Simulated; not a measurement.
input.yaml

```yaml
crystal:
  lattice:
    - [-1.3755597989, 1.3755597989, 1.3755597989]
    - [1.3755597989, -1.3755597989, 1.3755597989]
    - [1.3755597989, 1.3755597989, -1.3755597989]
  atoms:
    - { symbol: Mn, position: [0.0, 0.0, 0.0] }
hamiltonian:
  xc: pbesol
  pseudopotentials:
    kind: paw
    paw:
      Mn: "pseudopotentials/Mn.paw"
basis:
  ecutwfc: 420
  fft_grid_basis: typed
kpoints:
  mp_grid: { grid: [26, 26, 26], shift: [0, 0, 0] }
magnetization:
  spin_polarized: false
scf:
  occupations: { method: fermi_dirac, width: 0.1 }
output:
  write_density: true
  write_potential: true
  elf: true
  volumetric_format: npy
```

Terminal output

```
Warning: the record states the generating functional pbe (its physics header spells it `PBE`), which answers neither for hamiltonian.xc's functional nor for the pbesol family's — results may be inconsistent (PPs are generated against a specific XC)
Engine: dft, x86_64-unknown-linux-gnu
Pseudopotentials: kind: paw
Pseudopotential: Mn, paw, valence charge 15, recommended cutoff 420 eV (normal) 
Functional definition: PBEsol
  exchange = pbesol_x
  correlation = pbesol_c
Crystal: 1 atoms, lattice volume = 10.411 Å³
Basis set: ecut = 420 eV, 201 PW (Γ)
Bands: 12, of which v1, the nominal top of the filled ones, is band 8 counted from 1 (7 counted from 0)
Symmetry: 48 space group operations
Space group: Im-3m (ITA 229), of the structure as read, at distance tolerance 2.2e-5 Å
k-points: 511 of 17576
Non-local potential: Mn, projectors of the file, l = 0: 3, l = 1: 2, l = 2: 3, l = 3: 1
PAW form: soft (Blöchl's): semilocal exchange-correlation on the pseudo side does not see the compensation charge
PAW frozen core: Mn, regenerated for the run's functional, and the local potential with it (the file was generated under x = pbe(κ = 0.804, μ = 0.2195149727645171), c = pbe(β = 0.06672455060314922))
PAW one-centre angular grid: Mn, 590 points (default); XC on 64 Gauss nodes
Initial density: superposition of atomic densities (neutral atoms: chi_scale 0, normalization atom), corrected by the library's trained network
Initial wavefunctions: pseudopotential atomic-orbital guess
Functional: x = pbesol(κ = 0.804, μ = 0.12345679012345678), c = pbesol(β = 0.046)
SCF iter   1: F=—  HF=-3868.689307 eV  |F-HF|=—  |Δ(HF+E_count)|=         —  Δρ=2.10e-2  dr2=2.77e-2  ethr=1.77e-3  ⟨swp⟩=4.0  Hψ=29301  notcnv=0
SCF iter   2: F=—  HF=-3868.686533 eV  |F-HF|=—  |Δ(HF+E_count)|=   2.77e-3  Δρ=1.38e-2  dr2=1.26e-2  ethr=1.85e-4  ⟨swp⟩=2.8  Hψ=15678  notcnv=0
SCF iter   3: F=—  HF=-3868.682809 eV  |F-HF|=—  |Δ(HF+E_count)|=   3.72e-3  Δρ=1.80e-3  dr2=9.49e-5  ethr=8.42e-5  ⟨swp⟩=2.3  Hψ=10438  notcnv=0
SCF iter   4: F=—  HF=-3868.682869 eV  |F-HF|=—  |Δ(HF+E_count)|=   5.95e-5  Δρ=6.61e-5  dr2=1.35e-7  ethr=6.33e-7  ⟨swp⟩=1.6  Hψ=7038  notcnv=0
iter 5 did not close the SCF: its close was put off for the readings that it lacked (scf_convergence_deferred on its scf_iter line)
SCF iter   5: F=-3868.682869 eV  HF=-3868.682869 eV  |F-HF|=2.47e-10  |Δ(HF+E_count)|=   1.20e-7  Δρ=1.94e-5  dr2=1.64e-8  ethr=9.02e-10  ⟨swp⟩=2.2  Hψ=10122  notcnv=0
SCF iter   6: F=-3868.682869 eV  HF=-3868.682869 eV  |F-HF|=1.87e-10  |Δ(HF+E_count)|=  7.29e-10  Δρ=2.87e-6  dr2=5.77e-10  ethr=1.09e-10  ⟨swp⟩=1.4  Hψ=15459  notcnv=0
SCF 1 converged in 6 iterations: F = -3868.682869 eV  dr2 = 5.77e-10
SCF converged after 6 iterations
Free energy (F): -3868.682869 eV
Harris-Foulkes:  -3868.682869 eV  (|F-HF|=1.87e-10)
Internal energy: -3868.614947 eV  (E = F + TS)
E sigma→0 (E₀):  -3868.648908 eV
Entropy (-TS):   -0.067922 eV (-67.922 meV/atom)
Fermi energy:    21.301292 eV
--- Per-component energies (eV) ---
  E_band       = -147.622550
  E_kinetic    = 309.402045
  E_local      = -1527.350272  (includes V_loc(G=0)·N_el)
  E_nonlocal   = 237.617924
  E_hartree    = 636.257743
  E_xc         = -115.589710
  E_vxc        = -148.719495  (∫ρ·V_xc dr)
  E_paw        = -1266.208192  (= ΣΔE_a)
  E_vpaw       = -291.087279  (= ΣTr[D̂ρ^β])
  E_aug_tail   = -0.000010  (compensation charges beyond the density's cutoff)
  E_ewald      = -2142.914124
  E_core_change = 0.169650  (= ΣΔE_core)
  E_smearing   = -0.067922  (= −TS)
  E_closure    = 0.000000  (closes the sum)
  Σ components = -3868.682869   (vs F -3868.682869, Δ=0.00e0)
--- Band table (eV; the first three rows and the last of 511) ---
  k-point 0: bands = ["-58.1488", "-26.4968", "-26.4968", "-26.4968", "12.4085", "19.6351", "19.6351", "19.6351", "21.6417", "21.6417", "45.2096", "45.2096"]
  k-point 1: bands = ["-58.1460", "-26.5098", "-26.5009", "-26.4969", "12.4771", "19.6101", "19.6319", "19.6797", "21.6135", "21.6435", "44.9800", "45.1771"]
  k-point 2: bands = ["-58.1378", "-26.5480", "-26.5128", "-26.4971", "12.6803", "19.5370", "19.6189", "19.8122", "21.5377", "21.6494", "44.3394", "45.0509"]
  k-point 510: bands = ["-57.8210", "-27.0937", "-27.0937", "-27.0937", "16.2097", "16.2097", "22.9869", "22.9869", "22.9869", "32.0386", "32.0386", "32.0386"]
```

The run behind this took 2.7 s on 2 threads of Intel Xeon Platinum 8259CL (Skylake/Cascade Lake). The host was shared, and the program was a development build.
